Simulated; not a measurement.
The elements of this relaxed trial crystal are hidden behind letters.

```
lattice vectors (Å)
   5.2202    3.0139    3.2245
  -5.2202    3.0139    3.2245
   0.0000   -6.0278    3.2245
fractional positions
X 0.1536 0.0188 0.4406
X 0.8464 0.9812 0.5594
X 0.4406 0.1536 0.0188
X 0.5594 0.8464 0.9812
X 0.0188 0.4406 0.1536
X 0.9812 0.5594 0.8464
X 0.8767 0.8767 0.8767
X 0.1233 0.1233 0.1233
Z 0.7381 0.3027 0.5951
Z 0.2619 0.6973 0.4049
Z 0.4049 0.2619 0.6973
Z 0.5951 0.7381 0.3027
Z 0.6973 0.4049 0.2619
Z 0.3027 0.5951 0.7381
```

Computed with DFT PBE, scalar-relativistic, plane waves, PAW. Plane waves to 420 eV, a 6×6×6 mesh through Γ for the 14-atom cell and 0.02 eV Gaussian smearing; no spin polarisation.

```
Space group                               : R-3 (No. 148)
Conventional cell                         : a = 10.440 Å, c = 9.673 Å
Volume per atom                           : 21.74 Å³
Density                                   : 3.60 g/cm³
Formation energy                          : +0.012 eV/atom
Gap on the 6×6×6 mesh of the 14-atom cell : 0.71 eV
```

Energies are uncorrected and count from the elements' standard states at the same level.

Task: X is a p-block element of period 3 and Z is a p-block element of period 4. Which elements are they?

Result: X = Si, Z = Ge, so the formula is Si4Ge3. Density times volume gives a mean mass of 3.60 × 21.74/1.6605 = 47.1 u per atom, and this set has 47.2 u. Among the elements that the hints allow, noble gases aside, only these give it. Around Si on a site of symmetry 1 lie 2 Si at 2.36–2.38 Å and 2 Ge at 2.42 Å; around Si on a site of symmetry 3 lie 4 Si at 2.38 Å; Ge is surrounded by 2 Si at 2.42 Å and 2 Ge at 2.48 Å.

Kohn–Sham gaps at this level usually fall short of measured ones. A later test with randomly moved atoms came back to the same energy, though modes that don't fit the test's cell weren't probed.

Of two of the runs behind this (PBE cell relaxation; inputs of 14 atoms), the shorter took 40 s of wall time and the longer 4.3 min, on one thread of Intel Xeon Platinum 8259CL (Skylake/Cascade Lake). Launch command: `dft run input.yaml --threads 1 --pin off --max-ram 2560MiB --backend cpu --events-out ev --progress --plain --runs-dir out`. The hosts were shared with other jobs. The program was a development build.
